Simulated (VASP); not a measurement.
# GaN in VASP: single point with PBEsol+D3(BJ)

Aim: the single point of GaN with PBEsol+D3(BJ).

Everything below comes from runs of VASP 6.6.1. Logs are shortened: lines on timing, memory, paths and dates and some standing lists are left out, and cuts for length are marked.

## Step 1: Starting point

The cell holds a slab with vacuum, 2 atoms: a = 3.124 Å, b = 3.124 Å, c = 21.340 Å, α = 90.00°, β = 90.00°, γ = 120.00°.

The cell was built by a generator and needn't be a form met in nature.

## Step 2: Single point, PBEsol+D3(BJ)

INCAR

```
SYSTEM = GaN
  PREC = Accurate
  ENCUT = 520
  EDIFF = 1E-7
  ISMEAR = 0
  SIGMA = 0.04
  LREAL = .False.
  LASPH = .True.
  NELM = 100
  ALGO = Fast
  ISIF = 2
  LWAVE = .False.
  LCHARG = .False.
  LDIPOL = .True.
  IDIPOL = 3
  DIPOL = 0.5 0.5 0.642
  GGA = PS
  IVDW = 12
  NBANDS = 16
```

KPOINTS

```
regular mesh
0
Gamma
  12 12 1
  0 0 0
```

POSCAR

```
GaN
1.0
    3.1236314886      0.0000000000      0.0000000000
   -1.5618157443      2.7051442212      0.0000000000
    0.0000000000      0.0000000000     21.3400000000
Ga N
1 1
Direct
    0.3333333333      0.6666666667      0.6410957538
    0.0000000000      0.0000000000      0.6426900119
```

Potentials or basis: VASP PAW PBE potentials, release 64 (Ga_d, N).

Launch:

```sh
cat potpaw_PBE.64/Ga_d/POTCAR potpaw_PBE.64/N/POTCAR > POTCAR
mpirun -np 1 vasp_std > vasp.out
```

OUTCAR:

```text
SYSTEM = GaN
   PREC = Accurate
   ENCUT = 520
   EDIFF = 1E-7
   ISMEAR = 0
   LREAL = .False.
   LASPH = .True.
   NELM = 100
   ISIF = 2
   GGA = PS
   IVDW = 12
 IVDW          = 12

 ion  position               nearest neighbor table
   1  0.333  0.667  0.641-   2 1.80   2 1.80   2 1.80
   2  0.000  0.000  0.643-   1 1.80   1 1.80   1 1.80

  LATTYP: Found a hexagonal cell.
 ALAT       =     3.1236314886
 C/A-ratio  =     6.8317918032

  Lattice vectors:

 A1 = (   3.1236314886,   0.0000000000,   0.0000000000)
 A2 = (  -1.5618157443,   2.7051442212,   0.0000000000)
 A3 = (   0.0000000000,   0.0000000000,  21.3400000000)

Analysis of symmetry for initial positions (statically):
=====================================================================
 Subroutine PRICEL returns:
 Original cell was already a primitive cell.

 Routine SETGRP: Setting up the symmetry group for a
 hexagonal supercell.

 Subroutine GETGRP returns: Found  6 space group operations
 (whereof  6 operations were pure point group operations)
 out of a pool of 24 trial point group operations.

The static configuration has the point symmetry C_3v.

Analysis of symmetry for dynamics (positions and initial velocities):
=====================================================================
 Subroutine PRICEL returns:
 Original cell was already a primitive cell.

 Routine SETGRP: Setting up the symmetry group for a
 hexagonal supercell.

 Subroutine GETGRP returns: Found  6 space group operations
 (whereof  6 operations were pure point group operations)
 out of a pool of 24 trial point group operations.

The dynamic configuration has the point symmetry C_3v.

 Subroutine INISYM returns: Found  6 space group operations
 (whereof  6 operations are pure point group operations),
 and found     1 'primitive' translations

----------------------------------------------------------------------------------------

                                     Primitive cell

  volume of cell :     180.3203

  direct lattice vectors                    reciprocal lattice vectors
     3.123631489  0.000000000  0.000000000     0.320140197  0.184833029  0.000000000
    -1.561815744  2.705144221  0.000000000     0.000000000  0.369666058  0.000000000
     0.000000000  0.000000000 21.340000000     0.000000000  0.000000000  0.046860356

  length of vectors
     3.123631489  3.123631489 21.340000000     0.369666058  0.369666058  0.046860356

  position of ions in fractional coordinates (direct lattice)
     0.333333333  0.666666667  0.641095754
     0.000000000  0.000000000  0.642690012

  ion indices of the primitive-cell ions
   primitive index   ion index
                 1           1
                 2           2

----------------------------------------------------------------------------------------

 KPOINTS: regular mesh

Automatic generation of k-mesh.
 Grid dimensions read from file:
 generate k-points for:   12   12    1

 Generating k-lattice:

  Cartesian coordinates                     Fractional coordinates (reciprocal lattice)
     0.026678350  0.015402752  0.000000000     0.083333333 -0.000000000  0.000000000
     0.000000000  0.030805505  0.000000000     0.000000000  0.083333333  0.000000000
     0.000000000  0.000000000  0.046860356     0.000000000  0.000000000  1.000000000

  Length of vectors
     0.030805505  0.030805505  0.046860356

  Shift w.r.t. Gamma in fractional coordinates (k-lattice)
     0.000000000  0.000000000  0.000000000

 Subroutine IBZKPT returns following result:
 ===========================================

 Found     19 irreducible k-points:

 Following reciprocal coordinates:
            Coordinates               Weight
  0.000000  0.000000  0.000000      1.000000
  0.083333 -0.000000  0.000000      6.000000
  0.166667  0.000000  0.000000      6.000000
  0.250000 -0.000000  0.000000      6.000000
  0.333333 -0.000000  0.000000      6.000000
  0.416667  0.000000  0.000000      6.000000
[... 11 lines left out ...]
  0.333333  0.250000  0.000000     12.000000
  0.333333  0.333333  0.000000      2.000000
   k-points           NKPTS =     19   k-points in BZ     NKDIM =     19   number of bands    NBANDS=     16
   number of dos      NEDOS =    301   number of ions     NIONS =      2
   total plane-waves  NPLWV =  92160
   dimension x,y,z NGX =    24 NGY =   24 NGZ =  160
   dimension x,y,z NGXF=    48 NGYF=   48 NGZF=  320
   ions per type =               1   1
   NGX,Y,Z   is equivalent  to a cutoff of  12.77, 12.77, 12.46 a.u.
   NGXF,Y,Z  is equivalent  to a cutoff of  25.55, 25.55, 24.93 a.u.
 SYSTEM =  GaN
   PREC   = accura    normal or accurate (medium, high low for compatibility)
   ISTART =      0    job   : 0-new  1-cont  2-samecut
   ICHARG =      2    charge: 1-file 2-atom 10-const
   ISPIN  =      1    spin polarized calculation?
   LNONCOLLINEAR =      F non collinear calculations
   LSORBIT =      F    spin-orbit coupling
   LASPH  =      T    aspherical Exc in radial PAW
   ENCUT  =  520.0 eV  38.22 Ry    6.18 a.u.   5.81  5.81 39.68*2*pi/ulx,y,z
   NELM   =    100;   NELMIN=  2; NELMDL= -5     # of ELM steps
   EDIFF  = 0.1E-06   stopping-criterion for ELM
   LREAL  =      F    real-space projection
   EDIFFG = 0.1E-05   stopping-criterion for IOM
   NSW    =      0    number of steps for IOM
   IBRION =     -1    ionic relax: 0-MD 1-quasi-New 2-CG
   NFREE  =      0    steps in history (QN), initial steepest desc. (CG)
   ISIF   =      2    stress and relaxation
   ISYM   =      2    0-nonsym 1-usesym 2-fastsym
   POTIM  = 0.5000    time-step for ionic-motion
   TEBEG  =    0.0;   TEEND  =   0.0 temperature during run
   PSTRESS=    0.0 pullay stress
   NELECT =      18.0000    total number of electrons
   NUPDOWN=      -1.0000    fix difference up-down
   EMIN   =  10.00;   EMAX   =-10.00  energy-range for DOS
   EFERMI =   0.00;   METHOD = LEGACY
   ISMEAR =     0;   SIGMA  =   0.04  broadening in eV -4-tet -1-fermi 0-gaus
   EFERMI_NEDOS =   21; number of points for ismear=-14 and -15
   IALGO  =     68    algorithm
   IMIX   =      4    mixing-type and parameters
     AMIX     =   0.40;   BMIX     =  1.00
     AMIX_MAG =   1.60;   BMIX_MAG =  1.00
  volume/ion in A,a.u.               =      90.16       608.43
  Fermi-wavevector in a.u.,A,eV,Ry     =   0.759424  1.435103  7.846810  0.576724
  Thomas-Fermi vector in A             =   1.858215
   LORBIT       =      0    0 simple, 1 ext, 2 COOP (PROOUT), +10 PAW based schemes
   GGA     = PS    functional components
   LHFCALC =     F    Hartree Fock is set to
   AEXX    =    0.0000 exact exchange contribution
   IVDW    =    12    specifies the selected vdW correction
   LEPSILON=     F    determine dielectric tensor
   LRPA    =     F    only Hartree local field effects (RPA)
 non-spin polarized calculation
 RMM-DIIS sequential band-by-band and
 Gauss-broadening in eV      SIGMA  =   0.04
  energy-cutoff  :      520.00
  volume of cell :      180.32
 maximum number of plane-waves:      4896
 NGX is ok and might be reduce to    24
   NGX = 11   NGY = 11   NGZ = 79

 dipolmoment           0.000000      0.000000     -0.000000 electrons x Angstroem

 number of electron      18.0000009 magnetization

 dipolmoment           0.000000      0.000000      0.009965 electrons x Angstroem

 Free energy of the ion-electron system (eV)
  ---------------------------------------------------
  ext. energy  EPLUGINS =         0.00000000
  ---------------------------------------------------
  free energy    TOTEN  =       -12.21569995 eV

  energy without entropy =      -12.21569995  energy(sigma->0) =      -12.21569995

 E-fermi :  -3.8625     XC(G=0):  -2.0952

 val. band max:       -4.0875709735   @ k =   0.3333   0.3333   0.0000
 cond. band min:      -1.4471427257   @ k =   0.0000   0.0000   0.0000
 fundamental gap:      2.6404282478
 Fermi energy:        -3.8624874977

 k-point     1 :       0.0000    0.0000    0.0000
  band No.  band energies     occupation
      1     -19.6864      2.00000
      2     -17.3546      2.00000
      3     -17.3545      2.00000
      4     -16.9772      2.00000
      5     -16.9772      2.00000
      6     -16.3439      2.00000
[... 8 lines left out ...]
     15       3.0833      0.00000
     16       3.4811      0.00000

 k-point     2 :       0.0833   -0.0000    0.0000
  band No.  band energies     occupation
      1     -19.6222      2.00000
      2     -17.3556      2.00000
      3     -17.3296      2.00000
      4     -16.9888      2.00000
      5     -16.9788      2.00000
      6     -16.3113      2.00000
[... 8 lines left out ...]
     15       3.2538      0.00000
     16       3.5579      0.00000

 k-point     3 :       0.1667    0.0000    0.0000
  band No.  band energies     occupation
      1     -19.4497      2.00000
      2     -17.3496      2.00000
      3     -17.2604      2.00000
      4     -17.0200      2.00000
      5     -16.9831      2.00000
      6     -16.2072      2.00000
[... 8 lines left out ...]
     15       3.7248      0.00000
     16       3.7742      0.00000

 k-point     4 :       0.2500   -0.0000    0.0000
  band No.  band energies     occupation
      1     -19.2273      2.00000
      2     -17.3182      2.00000
      3     -17.1628      2.00000
      4     -17.0612      2.00000
      5     -16.9889      2.00000
      6     -16.0104      2.00000
[... 8 lines left out ...]
     15       4.1474      0.00000
     16       5.3279      0.00000

 k-point     5 :       0.3333   -0.0000    0.0000
  band No.  band energies     occupation
      1     -19.0325      2.00000
      2     -17.2591      2.00000
      3     -17.1010      2.00000
      4     -17.0622      2.00000
      5     -16.9938      2.00000
      6     -15.6996      2.00000
[... 8 lines left out ...]
     15       4.8060      0.00000
     16       4.8992      0.00000

 k-point     6 :       0.4167    0.0000    0.0000
  band No.  band energies     occupation
      1     -18.9147      2.00000
      2     -17.2019      2.00000
      3     -17.1288      2.00000
      4     -17.0055      2.00000
      5     -16.9776      2.00000
      6     -15.3330      2.00000
[... 8 lines left out ...]
     15       5.6782      0.00000
     16       5.7975      0.00000
[... 172 lines left out ...]
 k-point    16 :       0.4167    0.1667    0.0000
  band No.  band energies     occupation
      1     -18.8231      2.00000
      2     -17.2206      2.00000
      3     -17.1291      2.00000
      4     -17.0238      2.00000
      5     -16.9550      2.00000
      6     -14.9436      2.00000
[... 8 lines left out ...]
     15       6.7840      0.00000
     16       6.9059      0.00000

 k-point    17 :       0.2500    0.2500    0.0000
  band No.  band energies     occupation
      1     -18.8487      2.00000
      2     -17.2636      2.00000
      3     -17.1151      2.00000
      4     -17.0281      2.00000
      5     -16.9721      2.00000
      6     -15.1246      2.00000
[... 8 lines left out ...]
     15       5.8233      0.00000
     16       5.9260      0.00000

 k-point    18 :       0.3333    0.2500    0.0000
  band No.  band energies     occupation
      1     -18.7913      2.00000
      2     -17.2418      2.00000
      3     -17.1200      2.00000
      4     -17.0387      2.00000
      5     -16.9596      2.00000
      6     -14.8227      2.00000
[... 8 lines left out ...]
     15       6.7192      0.00000
     16       7.1237      0.00000

 k-point    19 :       0.3333    0.3333    0.0000
  band No.  band energies     occupation
      1     -18.7675      2.00000
      2     -17.2412      2.00000
      3     -17.1168      2.00000
      4     -17.0478      2.00000
      5     -16.9604      2.00000
      6     -14.6945      2.00000
[... 8 lines left out ...]
     15       7.5557      0.00000
     16       7.9024      0.00000

------------------------ aborting loop because EDIFF is reached ----------------------------------------

 vacuum level on the upper side and lower side of the slab       (xc-potential included)        -0.007        -0.213

 Edisp (eV)   -0.13616

 E8    (eV) :    -0.0889

  FORCE on cell =-STRESS in cart. coord.  units (eV):
  Direction    XX          YY          ZZ          XY          YZ          ZX
  --------------------------------------------------------------------------------------
  -------------------------------------------------------------------------------------
  Total       1.98986     1.98986    -0.01737    -0.00000     0.00000     0.00000
  in kB      17.68024    17.68024    -0.15433    -0.00000     0.00000     0.00000
  external pressure =       11.74 kB  Pullay stress =        0.00 kB

 VOLUME and BASIS-vectors are now :
 -----------------------------------------------------------------------------
  energy-cutoff  :      520.00
  volume of cell :      180.32
      direct lattice vectors                 reciprocal lattice vectors
     3.123631489  0.000000000  0.000000000     0.320140197  0.184833029  0.000000000
    -1.561815744  2.705144221  0.000000000     0.000000000  0.369666058  0.000000000
     0.000000000  0.000000000 21.340000000     0.000000000  0.000000000  0.046860356

 POSITION                                       TOTAL-FORCE (eV/Angst)
 -----------------------------------------------------------------------------------
     -0.00000      1.80343     13.68098         0.000000      0.000000      0.114911
      0.00000      0.00000     13.71500        -0.000000     -0.000000     -0.114911
 -----------------------------------------------------------------------------------
    total drift:                               -0.000004      0.000003      0.000348

  FREE ENERGIE OF THE ION-ELECTRON SYSTEM (eV)
  ---------------------------------------------------
  free  energy   TOTEN  =       -12.3518617921 eV

  energy  without entropy=      -12.3518617921  energy(sigma->0) =      -12.35186179

 vacuum level on the upper side and lower side of the slab         1.309         1.099
```

It took 66 s on 1 thread of Intel Xeon 6975P-C (Granite Rapids), shared host; peak memory 0.29 GiB.

Results:

| Item | Value |
| --- | --- |
| Free energy | -12.3519 eV |
| Largest force | 0.115 eV/Å |
| Band gap on the k mesh | 2.64 eV, indirect (least direct gap 2.74 eV) |
| Dispersion energy per atom | -0.068 eV |

Forces in eV/Å, atoms in the order of the input:
```
Ga   0.000  0.000  0.115
N    0.000  0.000 -0.115
```

Levels at points of the mesh, in eV from the valence-band top:
| k point | band 7 | band 8 | band 9 | band 10 | band 11 | band 12 |
| --- | --- | --- | --- | --- | --- | --- |
| (0.00, 0.00, 0.00) | -2.87 | -0.10 | -0.10 | 2.64 | 4.92 | 5.29 |
| (0.50, 0.00, 0.00) | -6.32 | -2.13 | -0.38 | 4.89 | 5.79 | 8.63 |

Caveat: the PAW data sets were made with another functional, which shifts forces and pressure a little.
